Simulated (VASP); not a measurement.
The system is CrF2.

```xyz
3
Lattice="2.6821 -1.6442 0.0000 2.6821 1.6442 0.0000 -0.0026 0.0000 3.7823" Properties=species:S:1:pos:R:3 pbc="T T T"
Cr    0.0000    0.0000    0.0000
F     3.6893    0.0000    1.0927
F     1.6723    0.0000    2.6896
```

The cell comes from a database or a generator and needn't be the stable form of this composition.

Base run:

* Program: VASP 6.6.1
* Functional: PBE
* Potentials or basis: VASP PAW PBE potentials, release 64 (Cr_pv, F)
* Cutoff: 520 eV
* k mesh: 7 × 7 × 5
* Occupations: gaussian, width 0.05 eV
* Spin: no spin polarisation
* Hubbard terms: Cr d U = 2 eV

Its results: band gap on the k mesh none (metal or under the smearing width); pressure -4.2 GPa; largest force 1.557 eV/Å.

**Question.** The run is repeated on the same cell with these changes: spin from no spin polarisation to collinear spin, random start; further incar settings from ALGO = Normal; EDIFF = 1e-06; NBANDS = 20 to ALGO = Normal; EDIFF = 1e-06. What comes out?

**Answer.** Band gap on the k mesh 0.85 eV, indirect (least direct gap 1.18 eV); pressure 9.7 GPa; net moment 4.00 μB per cell; site moments Cr +3.74; F +0.03 μB; largest force 1.360 eV/Å.

Caveats: forces of over 1 eV/Å show positions far from the minimum, so gaps and moduli don't describe the material at rest; U without spin polarisation on a metal has little footing (some runs); an odd mesh through Γ misses points on the zone boundary, where band edges often lie (some runs); a cell with one magnetic atom can't hold antiferromagnetic order, which such compounds often take (some runs).

Cost: of two timed runs behind this (PBE+U single point; inputs of 3 atoms), the shorter took 37 s of wall time and the longer 38 s, on one MPI rank of AMD EPYC 9R45 (Zen 5). Launch command: `mpirun -np 1 vasp_std > vasp.out`. The hosts were shared with other jobs, which can slow a run.
